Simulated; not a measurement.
LaRuO₃: reading a single point

```
Ru O La
1.0
     4.08346    0.00000    0.00000
     0.00000    4.08346    0.00000
     0.00000    0.00000    4.08346
Ru O La
1 3 1
Direct
  0.00000 0.00000 0.00000
  0.50000 0.00000 0.00000
  0.00000 0.50000 0.00000
  0.00000 0.00000 0.50000
  0.50000 0.50000 0.50000
```

Method: r2SCAN, collinear spin; PAW, plane waves to 500 eV, 6×6×6 Γ-centred mesh, fermi-dirac occupations (width 0.1 eV), atoms fixed.

Magnetic state (reached from a saved solution, and it need not be the lowest): Ru1 up.

Charges: Bader charges in e: La +2.15, Ru +1.54, O -1.23. In the mean La gives up most and O takes most.
Formation energy: -2.17 eV an atom against the elements' usual phases (free molecules for gases, crystals otherwise, with no correction for O₂ or N₂), so it is bound against them; other compounds may still compete. Relaxing would lower it.
At the Fermi level: It is a metal, with about 2.7 states/eV a cell as the mean within 0.25 eV of the Fermi level, mostly Ru d (69 %) and O p (22 %).
Contacts: Ru–O at 2.04 Å: least valence density 0.65 e/Å³ and ELF 0.12 there. La–O at 2.89 Å: least valence density 0.15 e/Å³ and ELF 0.07 there. These are pseudo-fields; inside the PAW spheres they differ from the all-electron ones.
Moments: Ru1 +0.85 μB of spin moment in Bader basins; net size 1.06 μB a cell.

Origin: a known structure type with other elements, at an estimated volume, so it need not be a known compound. Caveats: atoms or cell far from equilibrium.

The run behind this (5 atoms in its input) took 46 s of wall time on one thread (processor not recorded). The program was a development build.
